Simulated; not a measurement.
Method: DFT PBE, scalar-relativistic, plane waves, PAW. Settings: cutoff 420 eV, Γ-centred meshes spaced at most about 0.3 Å⁻¹, and about 0.25 Å⁻¹ or finer for metals (2π included), Gaussian smearing. No spin polarisation.

All energies are static (0 K, no zero-point motion).

Task: Order these relaxed structures of Bi4O by energy, lowest first, with the energy over the lowest of them.
A. Space group P-43m (No. 215), cubic, a = 5.172 Å. Around Bi lie 1 O at 2.36 Å and 12 Bi at 3.46–3.86 Å; O is surrounded by 4 Bi at 2.36 Å.
B. Space group I-43m (No. 217), cubic, a = 6.602 Å. Bi is surrounded by 1 O at 2.42 Å, 1 O at 3.30 Å, 6 Bi at 3.38 Å and 3 Bi at 3.95 Å; O has 4 Bi at 2.42 Å.
C. Space group I4/mmm (No. 139), tetragonal, a = 8.592 Å, c = 4.173 Å. Around Bi lie 1 O at 2.48 Å and 7 Bi at 3.31–3.63 Å; O is surrounded by 4 Bi at 2.48 Å.

Result: A (0 meV/atom), C (19 meV/atom), B (35 meV/atom). Counting Bi atoms around O (those within 1.25 times the shortest such distance or 1.15 times the sum of covalent radii, 1.27 where that leaves under three): A has O 4; C has O 4; B has O 4. All come from invented guesses. The lowest form computed isn't among them: it has space group Pm-3m (No. 221), 26.2 Å³/atom and lies 11 meV/atom below the best shown.

The k mesh leaves some 4 meV/atom of noise in the energy of each metallic cell. Spin–orbit coupling, which can matter for Bi, is left out. Cells relaxed within their symmetry can be saddle points. Some types were kept out of the candidates beforehand, so the set may lack a known form.
